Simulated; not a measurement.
All numbers below come from DFT PBE, scalar-relativistic, plane waves, PAW. Settings: cutoff 420 eV, Γ-centred meshes spaced at most about 0.3 Å⁻¹, and about 0.25 Å⁻¹ or finer for metals (2π included), Gaussian smearing. No spin polarisation in the final relaxations.

All energies are static (0 K, no zero-point motion).

Compare these two cells of LaAl, each relaxed at this level.

A.

```yaml
crystal:
  lattice:
    - [0.00000, 3.72560, 3.72560]
    - [3.72560, 0.00000, 3.72560]
    - [3.72560, 3.72560, 0.00000]
  atoms:
    - { symbol: La, position: [0.75000, 0.75000, 0.75000] }
    - { symbol: La, position: [0.50000, 0.50000, 0.50000] }
    - { symbol: Al, position: [0.25000, 0.25000, 0.25000] }
    - { symbol: Al, position: [0.00000, 0.00000, 0.00000] }
```

B.

```yaml
crystal:
  lattice:
    - [0.00000, 3.20341, 3.20341]
    - [3.20341, 0.00000, 3.20341]
    - [3.20341, 3.20341, 0.00000]
  atoms:
    - { symbol: La, position: [0.00000, 0.00000, 0.00000] }
    - { symbol: Al, position: [0.50000, 0.50000, 0.50000] }
```

Task: Which would you expect to be lower, and how large is the difference?

Result: A is lower, by 36 meV/atom. A has the NaTl (B32) type, space group Fd-3m (No. 227), 25.9 Å³/atom and no gap on its mesh; B has the rock salt type, space group Fm-3m (No. 225), 32.9 Å³/atom and no gap. Counting all near atoms (those within 1.25 times the shortest distance at each site; a plus sign parts nearer from farther groups), A has La 8+6, Al 8+6 and B has La 6, Al 6. The denser one is the lower, and pressure would at first widen the difference. Even the lower one lies +0.08 eV/atom against the reference forms of the elements (uncorrected), so neither is stable at this level. In A, around La lie 4 Al at 3.23 Å, 4 La at 3.23 Å and 6 Al at 3.73 Å; Al is surrounded by 4 Al at 3.23 Å, 4 La at 3.23 Å and 6 La at 3.73 Å. In B, La is surrounded by 6 Al at 3.20 Å and 12 La at 4.53 Å; Al is surrounded by 6 La at 3.20 Å. Both come from invented guesses.

A magnetic state wasn't ruled out in cells without spin, among them Fd-3m, Fm-3m. Cells relaxed within their symmetry can be saddle points.

Cost: of two of the runs behind this (PBE cell relaxation; inputs of 2 to 4 atoms), the shorter took 11 s of wall time and the longer 25 s, on one thread of Intel Xeon Platinum 8488C (Sapphire Rapids). Launch command: `dft run input.yaml --threads 1 --pin off --max-ram 2048MiB --backend cpu --events-out ev --progress --plain --runs-dir out`. The hosts were shared, and the program was a development build.
